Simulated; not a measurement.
Geometry optimisation: input, command and trajectory.

```yaml
crystal:
  lattice:
    - [0.0, 3.248178239, 3.248178239]
    - [3.248178239, 0.0, 3.248178239]
    - [3.248178239, 3.248178239, 0.0]
  atoms:
    - { symbol: K, position: [0.0, 0.0, 0.0] }
    - { symbol: Pb, position: [0.5, 0.5, 0.5] }
basis:
  ecutwfc: 420
kpoints:
  mp_grid: { grid: [4, 4, 4] }
hamiltonian:
  xc: pbe
scf:
  occupations: { method: gaussian, width: 0.1 }
  lower_state_search: "off"
output:
  forces: true
  stress: true
  eigenvalues: true
relax:
  adjacent_minimum: "off"
  f_tol: 0.04
  max_steps: 70
  cell: { stress_tol: 0.4 }
```

```bash
dft run input.yaml --threads 1 --pin off --max-ram 2560MiB --backend cpu --events-out ev --progress --plain --runs-dir out
```

Level of theory: DFT PBE, scalar-relativistic, plane waves, PAW.

Of 5 frames 5 are shown, positions in Å and forces in eV/Å; the SCF threshold varies from step to step. Steps run on the plane waves of an earlier cell, with a Pulay correction in the pressure. The basis is chosen afresh for the last frame, the zero of the energies, and at times for earlier ones too; energy and pressure step there, also at an unchanged geometry.

```xyz
2
Lattice="0.0000 3.2482 3.2482 3.2482 0.0000 3.2482 3.2482 3.2482 0.0000" Properties=species:S:1:pos:R:3:forces:R:3 pbc="T T T" step=1 free_energy_over_end_meV_per_atom=183.68 pressure_GPa=6.38
K     0.0000    0.0000    0.0000    0.0000    0.0000    0.0000
Pb    3.2482    3.2482    3.2482    0.0000    0.0000    0.0000
2
Lattice="0.0000 3.4065 3.4065 3.4065 0.0000 3.4065 3.4065 3.4065 0.0000" Properties=species:S:1:pos:R:3:forces:R:3 pbc="T T T" step=2 free_energy_over_end_meV_per_atom=45.98 pressure_GPa=2.47
K     0.0000    0.0000    0.0000    0.0000    0.0000    0.0000
Pb    3.4065    3.4065    3.4065    0.0000    0.0000    0.0000
2
Lattice="0.0000 3.5239 3.5239 3.5239 0.0000 3.5239 3.5239 3.5239 0.0000" Properties=species:S:1:pos:R:3:forces:R:3 pbc="T T T" step=3 free_energy_over_end_meV_per_atom=6.12 pressure_GPa=0.71
K     0.0000    0.0000    0.0000    0.0000    0.0000    0.0000
Pb    3.5239    3.5239    3.5239    0.0000    0.0000    0.0000
2
Lattice="0.0000 3.5761 3.5761 3.5761 0.0000 3.5761 3.5761 3.5761 0.0000" Properties=species:S:1:pos:R:3:forces:R:3 pbc="T T T" step=4 free_energy_over_end_meV_per_atom=1.22 pressure_GPa=0.12
K     0.0000    0.0000    0.0000    0.0000    0.0000    0.0000
Pb    3.5761    3.5761    3.5761    0.0000    0.0000    0.0000
2
Lattice="0.0000 3.5761 3.5761 3.5761 0.0000 3.5761 3.5761 3.5761 0.0000" Properties=species:S:1:pos:R:3:forces:R:3 pbc="T T T" step=5 free_energy_over_end_meV_per_atom=0.00 pressure_GPa=0.18
K     0.0000    0.0000    0.0000    0.0000    0.0000    0.0000
Pb    3.5761    3.5761    3.5761    0.0000    0.0000    0.0000
```

The start puts this composition into another compound's structure type, which needn't suit it. The cell swells from 34.3 to 45.7 Å³ an atom, so the end can be far from any stable crystal. At the end the space group is Fm-3m (tolerance 0.05 Å).

Time: 2.6 s on 1 thread of Intel(R) Xeon(R) 6975P-C (Granite Rapids), with other jobs on the host, peak memory 0.36 GiB.

The k mesh is coarse. Spin–orbit coupling is left out, which can shift energies with elements as heavy as these.